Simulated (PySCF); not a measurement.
Runs of PySCF 2.14.0 on BNH6. The cell holds a molecule in a box, 8 atoms: a = 12.000 Å, b = 12.000 Å, c = 12.000 Å, α = 90.00°, β = 90.00°, γ = 90.00°. 

```tsv
task	level	conv_tol	exxdiv	grid for exchange and correlation	frozen core bands	three-body dispersion term	gap on the mesh (eV)
atomic charges	CAM-B3LYP	1e-07 Ha	ewald	Becke, atom-centred	-	-	10.66
MP2 correlation energy	HF	1e-08 Ha	ewald	-	2	-	14.96
CCSD(T) correlation energy	HF	1e-08 Ha	ewald	-	2	-	14.96
atomic charges	B3LYP+D3(BJ)	1e-07 Ha	ewald	Becke, atom-centred	-	no	(a)
atomic charges	M06	1e-07 Ha	ewald	Becke, atom-centred	-	-	8.05
atomic charges	B3LYP5+D3	1e-07 Ha	ewald	Becke, atom-centred	-	no	7.68
```

Alike in all rows: potentials or basis cc-pvdz (all-electron); no spin polarisation; cell as given; k mesh 1 × 1 × 1; smearing fixed.

Task: Fill in the values left out.

Result: (a) 7.69.

Caveats: this is a molecule in a periodic box at the Γ point, so its band gap is the HOMO-LUMO gap; the basis of atomic orbitals isn't converged, which shifts pressures, moduli and gaps; the basis is small and the box finite, so much correlation energy is missing and levels can be off by tenths of an eV (some runs).

Timing: 6 timed runs behind this (inputs of 8 atoms) took 6.6 to 55 s of wall time each (median 14 s), on 2 threads of Intel Xeon at 2.7 GHz. The hosts were shared, so the times are rough.
